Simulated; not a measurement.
input.yaml

```yaml
crystal:
  lattice:
    - [-1.6511317439, 1.6511317439, 1.6511317439]
    - [1.6511317439, -1.6511317439, 1.6511317439]
    - [1.6511317439, 1.6511317439, -1.6511317439]
  atoms:
    - { symbol: Nb, position: [0.0, 0.0, 0.0] }
hamiltonian:
  xc: r2scan
  pseudopotentials:
    kind: paw
    paw:
      Nb: "pseudopotentials/Nb.paw"
basis:
  ecutwfc: 500
  fft_grid_basis: typed
kpoints:
  mp_grid: { grid: [3, 3, 3], shift: [0, 0, 0] }
magnetization:
  spin_polarized: false
scf:
  occupations: { method: fermi_dirac, width: 0.1 }
  lower_state_search: "off"
output:
  stress: true
  write_density: true
  write_potential: true
  elf: true
  volumetric_format: npy
```

Terminal output

```
Engine: dft, aarch64-unknown-linux-gnu
Pseudopotentials: kind: paw
Pseudopotential: Nb, paw, valence charge 13, recommended cutoff 500 eV (meta_gga) 
Functional definition: r2SCAN
  parameter k0 = 0.174
  parameter k1 = 0.065
  parameter a1 = 4.9479
  exchange = r2scan_x(k0 = k0, k1 = k1, a1 = a1)
  correlation = r2scan_c
Crystal: 1 atoms, lattice volume = 18.005 Å³
Basis set: ecut = 500 eV, 459 PW (Γ), exchange–correlation on 96×96×96 points (64 copies of the dense FFT grid, shifted against one another)
Bands: 11, of which v1, the nominal top of the filled ones, is band 7 counted from 1 (6 counted from 0)
Symmetry: 48 space group operations
Space group: Im-3m (ITA 229), of the structure as read, at distance tolerance 2.6e-5 Å
k-points: 4 of 27
Non-local potential: Nb, projectors of the file, l = 0: 3, l = 1: 2, l = 2: 2, l = 3: 1
PAW form: soft (Blöchl's): semilocal exchange-correlation on the pseudo side does not see the compensation charge
PAW frozen core: Nb, regenerated for the run's functional (the file was generated under x = pbe(κ = 0.804, μ = 0.2195149727645171), c = pbe(β = 0.06672455060314922))
PAW one-centre angular grid: Nb, 590 points (default); XC on 160 Gauss nodes
Initial density: superposition of atomic densities (neutral atoms: chi_scale 0, normalization atom), corrected by the library's trained network
Initial wavefunctions: pseudopotential atomic-orbital guess
Functional: x = r2scan, c = r2scan; τ floored in thin density (d = 2e-4 eV/Å³)
SCF iter   1: F=-4563.788772 eV  HF=-4563.806691 eV  |F-HF|=1.79e-2  |Δ(HF+E_count)|=         —  Δρ=1.54e-2  dr2=3.97e-2  dr2_τ=1.10e-2  ethr=1.77e-3  ⟨swp⟩=5.0  Hψ=266  notcnv=0
SCF iter   2: F=-4563.799388 eV  HF=-4563.798614 eV  |F-HF|=7.75e-4  |Δ(HF+E_count)|=   8.08e-3  Δρ=4.94e-3  dr2=1.71e-3  dr2_τ=1.34e-3  ethr=3.05e-4  ⟨swp⟩=2.5  Hψ=104  notcnv=0
SCF iter   3: F=-4563.799471 eV  HF=-4563.799293 eV  |F-HF|=1.78e-4  |Δ(HF+E_count)|=   6.80e-4  Δρ=2.08e-3  dr2=3.08e-4  dr2_τ=3.65e-5  ethr=1.32e-5  ⟨swp⟩=1.0  Hψ=44  notcnv=0
SCF iter   4: F=-4563.799503 eV  HF=-4563.799502 eV  |F-HF|=8.30e-7  |Δ(HF+E_count)|=   2.09e-4  Δρ=1.29e-4  dr2=1.49e-6  dr2_τ=1.74e-7  ethr=2.37e-6  ⟨swp⟩=2.5  Hψ=68  notcnv=0
iter 5 did not close the SCF: its close was put off for the readings that it lacked (scf_convergence_deferred on its scf_iter line)
SCF iter   5: F=-4563.799503 eV  HF=-4563.799503 eV  |F-HF|=3.96e-9  |Δ(HF+E_count)|=   1.06e-6  Δρ=1.41e-5  dr2=7.50e-9  dr2_τ=1.53e-8  ethr=1.14e-8  ⟨swp⟩=3.0  Hψ=73  notcnv=0
SCF iter   6: F=-4563.799503 eV  HF=-4563.799503 eV  |F-HF|=1.12e-10  |Δ(HF+E_count)|=   5.18e-9  Δρ=2.03e-6  dr2=2.66e-10  dr2_τ=8.61e-11  ethr=5.77e-11  ⟨swp⟩=5.0  Hψ=201  notcnv=0
SCF 1 converged in 6 iterations: F = -4563.799503 eV  dr2 = 2.66e-10
SCF converged after 6 iterations
Free energy (F): -4563.799503 eV
Harris-Foulkes:  -4563.799503 eV  (|F-HF|=1.12e-10)
Internal energy: -4563.723810 eV  (E = F + TS)
E sigma→0 (E₀):  -4563.761657 eV
Entropy (-TS):   -0.075693 eV (-75.693 meV/atom)
Fermi energy:    18.089813 eV
--- Per-component energies (eV) ---
  E_band       = -79.200397
  E_kinetic    = 393.989071
  E_local      = -689.106596  (includes V_loc(G=0)·N_el)
  E_nonlocal   = 118.838905
  E_hartree    = 213.503570
  E_xc         = -169.754985
  E_vxc        = -236.822762  (∫ρ·V_xc dr)
  E_paw        = -3090.069513  (= ΣΔE_a)
  E_vpaw       = -107.985916  (= ΣTr[D̂ρ^β])
  E_aug_tail   = 0.000004  (compensation charges beyond the density's cutoff)
  E_vtau       = 14.879418  (kinetic-family band-sum trace: ∫τ·v_τ [+ j·A + Jᵃ·Aᵃ] dr)
  E_ewald      = -1340.931836
  E_core_change = -0.192431  (= ΣΔE_core)
  E_smearing   = -0.075693  (= −TS)
  E_closure    = 0.000000  (closes the sum)
  Σ components = -4563.799503   (vs F -4563.799503, Δ=0.00e0)
--- Stress (GPa, compression-positive) ---
        0.029252       0.000000      -0.000000
        0.000000       0.029252       0.000000
       -0.000000      -0.000000       0.029252
  P = ⅓ Tr σ = 0.0293 GPa (0.293 kbar)
--- Band table (eV) ---
  k-point 0: bands = ["-38.5012", "-13.0324", "-13.0324", "-13.0324", "11.4679", "18.1488", "18.1488", "18.1488", "21.2416", "21.2416", "32.4935"]
  k-point 1: bands = ["-38.3007", "-14.1303", "-13.3717", "-13.0430", "13.9653", "16.4483", "18.1089", "21.0159", "21.6158", "22.1321", "31.3911"]
  k-point 2: bands = ["-38.1982", "-14.0297", "-14.0297", "-13.2138", "15.4558", "16.7776", "16.7776", "21.6939", "21.6939", "28.5600", "29.2140"]
  k-point 3: bands = ["-38.1458", "-13.9780", "-13.7580", "-13.7580", "15.0987", "15.2151", "20.0234", "20.0234", "21.7787", "23.8239", "33.2463"]
```

Command:

```sh
dft run input.yaml --threads 2 --pin off --max-ram 5120MiB --backend cpu --events-out ev --progress --plain --runs-dir out
```

On 2 threads of Arm Neoverse V1 (shared host) this took about 0.62 s of wall time and 1 s of CPU time, with 0.31 GiB at the peak.
